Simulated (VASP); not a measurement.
Wanted: the native input for a VASP 6.6.1 run.

```
Task                   : relaxation of cell and atoms
Functional             : PBE
Potentials or basis    : VASP PAW PBE potentials, release 64 (Pt, Se)
Cutoff                 : 600 eV
k mesh                 : 12 × 12 × 1
Occupations            : gaussian, width 0.03 eV
Spin                   : no spin polarisation
Further INCAR settings : ALGO = Normal; EDIFF = 1e-07; IBRION = 2; EDIFFG = -0.005; NSW = 90; ISIF = 3
```

The structure of PtSe2 lies in POSCAR:

```
PtSe2                                   
1.0
    3.6482188552     -0.0000000000      0.0000000000
   -1.8241094276      3.1594502069      0.0000000000
    0.0000000000      0.0000000000     21.1145639800
  Pt              Se            
     1     2
Direct
     0.0000000000000000    1.0000000000000000    0.5000000000000000
     0.3333333300000021    0.6666666699999979    0.5692570572028106
     0.3333333300000021    0.6666666699999979    0.4307429427971893
```

The cell was built by a generator and needn't be a form met in nature.

One way to write it, as run:

INCAR

```
PREC = Accurate ; ENCUT = 600
EDIFF = 1E-7 ; ISMEAR = 0
SIGMA = 0.03 ; LREAL = False
LASPH = True ; NELM = 80
ALGO = Normal ; ISIF = 3
LWAVE = False ; LCHARG = False
GGA = PE ; IBRION = 2
NSW = 90 ; EDIFFG = -0.005
LATTICE_CONSTRAINTS = .TRUE. .TRUE. .FALSE.
```

KPOINTS

```
Automatic mesh
0
Gamma
  12 12 1
```

Potentials or basis: VASP PAW PBE potentials, release 64 (Pt, Se).

Launch:

```bash
$ cat potpaw_PBE.64/Pt/POTCAR potpaw_PBE.64/Se/POTCAR > POTCAR
$ mpirun -np 1 vasp_std > vasp.out
```

It gave:

```yaml
Relaxed_volume: 81.03 Å³/atom
Relaxed_cell: a = 3.646 Å, b = 3.646 Å, c = 21.115 Å, α = 90.00°, β = 90.00°, γ = 120.00°
Space_group_after_relaxing_to_0.05_Å: P-6m2 (No. 187)
Energy_gained_by_relaxing: 0.0 meV/atom
Ionic_steps: 5
Band_gap_on_the_k_mesh: none (metal or under the smearing width)
```

Run time: 6 min on 1 thread of Intel(R) Xeon(R) Platinum 8488C (Sapphire Rapids), with other jobs on the host, peak memory 0.48 GiB.
